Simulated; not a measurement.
**Si started on a B site in zincblende BAs, 64 atoms, charge −1**

All numbers below come from DFT, PBEsol, PAW, plane waves.

Command:

```sh
dft run in.yaml --threads 8 --pin off --max-ram 118750MiB --runs-dir r --events-out ev --progress --plain --backend cuda --devices 0, --max-vram 170GiB
```

The input less its lattice and atoms (starting moments on atoms near the defect: 2 μB in all):

```yaml
crystal:
  symmetry: { detect: false }
kpoints:
  mp_grid: { grid: [1, 1, 1], shift: [0.25, 0.25, 0.25] }
hamiltonian:
  xc: pbesol
total_charge: -1
magnetization:
  spin_polarized: true
scf:
  occupations: { method: fermi_dirac, width: 0.01 }
relax:
  f_tol: 0.03
  max_steps: 80
  escape_saddle: false
  adjacent_minimum: "off"
output:
  forces: true
  eigenvalues: true
  populations: true
  charged_corrections: { epsilon: 9.8 }
```

Start:

```
B Si As
1.0
     9.53576    0.00000    0.00000
     0.00000    9.53576    0.00000
     0.00000    0.00000    9.53576
B Si As
31 1 32
Direct
  0.00582 0.99583 0.99797
  0.99788 0.00375 0.50313
  0.00000 0.49946 0.00168
  0.00139 0.49765 0.50212
  0.50228 0.00049 0.99932
  0.49847 0.00112 0.50063
  0.50247 0.50154 0.00062
  0.24951 0.24722 0.00132
  0.25195 0.25145 0.49757
  0.24868 0.75052 0.99814
  0.25030 0.75184 0.50054
  0.74761 0.24526 0.00573
  0.74678 0.25079 0.50169
  0.74655 0.74804 0.00551
  0.74796 0.74554 0.50159
  0.24927 0.00147 0.24960
  0.25010 0.00142 0.74914
  0.25108 0.49868 0.24625
  0.25316 0.49737 0.75201
  0.75057 0.99995 0.25019
  0.75308 0.99944 0.75014
  0.75026 0.49957 0.24838
  0.75018 0.50026 0.75096
  0.00567 0.25351 0.25072
  0.00029 0.24991 0.74864
  0.99976 0.74711 0.24830
  0.00100 0.74457 0.75104
  0.50170 0.24925 0.24904
  0.49821 0.24813 0.75440
  0.50162 0.75165 0.25216
  0.50022 0.75185 0.75065
  0.49915 0.50144 0.50031
  0.12732 0.12748 0.12343
  0.12608 0.12502 0.62453
  0.12085 0.62588 0.12334
  0.12606 0.62574 0.62461
  0.62388 0.12455 0.12503
  0.62682 0.12696 0.62638
  0.62712 0.62614 0.12431
  0.62136 0.62554 0.62772
  0.37426 0.37896 0.12657
  0.37659 0.37603 0.62726
  0.37438 0.87578 0.12226
  0.37397 0.87276 0.62425
  0.87540 0.37898 0.12192
  0.87496 0.37173 0.62385
  0.87841 0.87388 0.12715
  0.87544 0.87626 0.62838
  0.37406 0.12699 0.37459
  0.37528 0.12442 0.86905
  0.37568 0.62639 0.37681
  0.37269 0.62245 0.87321
  0.87849 0.12450 0.37047
  0.87657 0.12593 0.87764
  0.87373 0.62585 0.37720
  0.87865 0.62437 0.87334
  0.12693 0.37679 0.37131
  0.12251 0.37766 0.87283
  0.12958 0.87620 0.37362
  0.12440 0.87363 0.87593
  0.62696 0.37370 0.37075
  0.62181 0.37483 0.87477
  0.62701 0.87433 0.37310
  0.62603 0.87676 0.87615
```

Steps:

| step | energy less the first (eV) | largest force component (eV/Å) |
| --- | --- | --- |
| start | 0.000 | 3.625 |
| 1 | -2.467 | 0.576 |
| 2 | -2.665 | 0.328 |
| 3 | -2.692 | 0.132 |
| 4 | -2.706 | 0.039 |
| 5 | -2.707 | 0.017 |

A structure on the way, about -2.66 eV from the start:

```xyz
64
Lattice="9.5358 0.0000 0.0000 0.0000 9.5358 0.0000 0.0000 0.0000 9.5358" Properties=species:S:1:pos:R:3 pbc="T T T"
B     0.0029    9.5297    9.5307
B     0.0018    9.5315    4.7659
B     0.0024    4.7622    9.5336
B     0.0017    4.7650    4.7665
B     4.7691    9.5318    9.5325
B     4.7708    9.5318    4.7658
B     4.7717    4.7629    9.5349
B     2.3802    2.3797    0.0015
B     2.3509    2.3511    4.7554
B     2.3858    7.1533    9.5313
B     2.3484    7.1912    4.7721
B     7.1509    2.3818    9.5334
B     7.1893    2.3541    4.7713
B     7.1485    7.1504    9.5327
B     7.1856    7.1833    4.7527
B     2.3875    9.5319    2.3859
B     2.3868    9.5300    7.1524
B     2.3533    4.7491    2.3504
B     2.3506    4.7689    7.1929
B     7.1562    9.5286    2.3844
B     7.1555    9.5283    7.1455
B     7.1948    4.7675    2.3438
B     7.1872    4.7559    7.1812
B     0.0035    2.3863    2.3868
B     9.5349    2.3844    7.1492
B     0.0000    7.1517    2.3789
B     9.5342    7.1504    7.1508
B     4.7606    2.3502    2.3499
B     4.7710    2.3506    7.1899
B     4.7783    7.1869    2.3491
B     4.7569    7.1852    7.1802
Si    4.7678    4.7455    4.7599
As    1.2011    1.2005    1.2022
As    1.1816    1.1791    5.9669
As    1.1834    5.9693    1.1794
As    1.1949    5.9673    5.9655
As    5.9722    1.1828    1.1775
As    5.9679    1.2003    5.9620
As    5.9711    5.9670    1.1904
As    6.0837    6.0854    6.0779
As    3.5814    3.5773    1.1955
As    3.4522    3.4541    6.0901
As    3.5842    8.3594    1.1796
As    3.5817    8.3487    5.9611
As    8.3700    3.5746    1.1754
As    8.3539    3.5787    5.9631
As    8.3476    8.3423    1.1951
As    8.3671    8.3615    5.9603
As    3.5846    1.1988    3.5824
As    3.5807    1.1815    8.3634
As    3.4601    6.0903    3.4569
As    3.5830    5.9657    8.3477
As    8.3654    1.1797    3.5790
As    8.3466    1.1994    8.3417
As    8.3548    5.9699    3.5772
As    8.3674    5.9666    8.3627
As    1.1964    3.5770    3.5796
As    1.1780    3.5741    8.3643
As    1.1794    8.3637    3.5767
As    1.2000    8.3433    8.3467
As    6.0941    3.4546    3.4482
As    5.9677    3.5788    8.3461
As    5.9670    8.3462    3.5770
As    5.9647    8.3630    8.3609
```

End:

```xyz
64
Lattice="9.5358 0.0000 0.0000 0.0000 9.5358 0.0000 0.0000 0.0000 9.5358" Properties=species:S:1:pos:R:3 pbc="T T T"
B     0.0025    9.5350    9.5347
B     9.5325    9.5286    4.7644
B     9.5325    4.7645    9.5288
B     0.0019    4.7668    4.7666
B     4.7682    9.5287    9.5289
B     4.7705    9.5341    4.7666
B     4.7704    4.7667    9.5340
B     2.3905    2.3873    9.5303
B     2.3602    2.3568    4.7527
B     2.3874    7.1551    9.5257
B     2.3537    7.1958    4.7644
B     7.1586    2.3843    9.5256
B     7.1992    2.3504    4.7645
B     7.1580    7.1546    9.5244
B     7.1849    7.1816    4.7444
B     2.3904    9.5307    2.3866
B     2.3876    9.5259    7.1550
B     2.3604    4.7532    2.3569
B     2.3537    4.7649    7.1951
B     7.1586    9.5260    2.3840
B     7.1578    9.5248    7.1542
B     7.1991    4.7648    2.3503
B     7.1851    4.7446    7.1813
B     9.5341    2.3869    2.3867
B     9.5295    2.3839    7.1548
B     9.5294    7.1553    2.3837
B     9.5282    7.1545    7.1541
B     4.7560    2.3569    2.3565
B     4.7685    2.3504    7.1953
B     4.7681    7.1958    2.3500
B     4.7479    7.1816    7.1811
Si    4.7439    4.7398    4.7402
As    1.2071    1.2038    1.2035
As    1.1862    1.1825    5.9707
As    1.1861    5.9710    1.1824
As    1.2012    5.9714    5.9709
As    5.9745    1.1825    1.1825
As    5.9750    1.1977    5.9711
As    5.9748    5.9714    1.1976
As    6.0794    6.0758    6.0758
As    3.5824    3.5789    1.1979
As    3.4486    3.4446    6.1099
As    3.5790    8.3614    1.1791
As    3.5791    8.3501    5.9652
As    8.3650    3.5754    1.1792
As    8.3536    3.5755    5.9653
As    8.3468    8.3435    1.1949
As    8.3586    8.3549    5.9641
As    3.5824    1.1979    3.5787
As    3.5793    1.1793    8.3615
As    3.4487    6.1103    3.4450
As    3.5792    5.9655    8.3499
As    8.3652    1.1793    3.5756
As    8.3468    1.1951    8.3432
As    8.3535    5.9654    3.5753
As    8.3588    5.9643    8.3551
As    1.2016    3.5789    3.5788
As    1.1829    3.5755    8.3612
As    1.1827    8.3614    3.5753
As    1.1986    8.3432    8.3430
As    6.1136    3.4447    3.4448
As    5.9691    3.5755    8.3499
As    5.9690    8.3500    3.5755
As    5.9679    8.3549    8.3549
```

The calculation finished and met its thresholds.

Time: 5.9 s of wall time on one NVIDIA GB200 with 8 processor threads, on a host shared with other runs; peak host memory 1.9 GiB.

**Question.** How much energy did the relaxation gain, and which atom moved most?

**Answer.** 2.71 eV in 5 steps, from a start with small random displacements; atom 51 (As) moved 0.24 Å, the median atom 0.04 Å (drift of the whole cell removed).

The moment started at 2 μB and ended at 0.0 μB; no other spin state is shown. The program warned that the state may not be the lowest. The one k point has no symmetry partners, which can distort the end along one axis.
